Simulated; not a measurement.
Structures of Na3Mn: which is lowest?

Plane-wave DFT with scalar-relativistic PAW potentials, cutoff 420 eV, Γ-centred meshes chosen by cell and gap, Gaussian smearing with energies taken to zero width. Every cell was relaxed (cell and atoms) in a run of its own, within the symmetry of its start. Functional: PBE.

Relaxed structures (starts from databases or built by putting these elements on another compound's sites):
A. Fm-3m, 4 atoms in the computed cell, a = 7.762 Å; sites (symmetry × multiplicity) Na -43m × 8 + m-3m × 4, Mn m-3m × 4; start: built
B. Pm-3m, 4 atoms in the computed cell, a = 4.900 Å; sites (symmetry × multiplicity) Na 4/mm.m × 3, Mn m-3m × 1; start: built

**Question.** Rank them by energy. Could pressure change the order?

**Answer.**
| structure | group | E − E(lowest) (meV/atom) | V (Å³/atom) | gap on mesh (eV) |
| --- | --- | --- | --- | --- |
| A | Fm-3m | 0.0 | 29.23 | 0.00 |
| B | Pm-3m | 6.6 | 29.41 | 0.00 |

A is lowest, 7 meV/atom under B. The lowest is also the densest of these, so pressure wouldn't bring one of the others in at first order. Other structures may lie lower than all of these, and vibrations aren't counted.

Only parallel moments were tried here. Magnetic cells started from one order each; another order can shift an energy by tens of meV per atom.

Cost: of two timed runs behind this (PBE cell relaxation; inputs of 4 atoms), the shorter needed 59 s of wall time and the longer 86 s, on one thread of Intel Xeon Platinum 8375C (Ice Lake). Launch command: `dft run input.yaml --threads 1 --pin off --max-ram 2560MiB --backend cpu --events-out ev --progress --plain --runs-dir out`. The hosts were shared, and the program was a development build.
